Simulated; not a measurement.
## Is this Si2NiPt structure a true minimum?

The structure comes from a generated guess, relaxed at this level; another structure or a mixture of phases may lie lower.

Computed with an electronic-structure code, DFT PBE, scalar-relativistic, plane waves, PAW. Settings: cutoff 420 eV, Γ-centred mesh 14×14×10 on the computed 4-atom cell, Gaussian smearing of 0.10 eV; no spin polarisation.

The cell below (4 atoms, space group P4mm (No. 99)) is relaxed within its symmetry.

```
Si Ni Pt
1.0
     3.30848    0.00000    0.00000
     0.00000    3.30848    0.00000
     0.00000    0.00000    4.88469
Si Ni Pt
2 1 1
Direct
  0.50000 0.50000 0.83542
  0.00000 0.00000 0.14974
  0.00000 0.00000 0.67544
  0.50000 0.50000 0.33939
```

For the test a repeat of it with 8 atoms (edges 3.31, 4.88, 6.62 Å) was strained at random (σ = 1.5 % a component), the atoms were moved at random (σ = 0.10 Å), and all was relaxed again on a coarse 6×4×4 mesh (in the run’s order of axes) with 0.20 eV smearing, with no symmetry imposed.

These runs have no spin–orbit coupling, which can matter for Pt. Trial moments died out on the coarse mesh, so the last step has no spin; another magnetic start might hold.

Question: Does it come back?

Answer: It returns, within 1 meV/atom of the unmoved cell on that mesh and with the same symmetry when read at 0.1 Å (Pmm2 at 0.01 Å, so small strains and shifts remain). No instability shows in this cell; modes of other wave vectors, which need another repeat, aren't tested.

Wall-clock times with 4 to 8 atoms in the input, where recorded: PBE single point (2 runs), 6.7 to 9.6 s each; PBE cell relaxation (2 runs), 64 to 66 s each. They ran on 4 threads of Intel Xeon at 2.7 GHz. Launch command: `dft run input.yaml --threads 4 --pin off --max-ram 8192MiB --backend cpu --events-out ev --progress --plain --runs-dir out`. The times give a sense of scale, and aren't a controlled comparison. The hosts were shared, and the program was a development build.
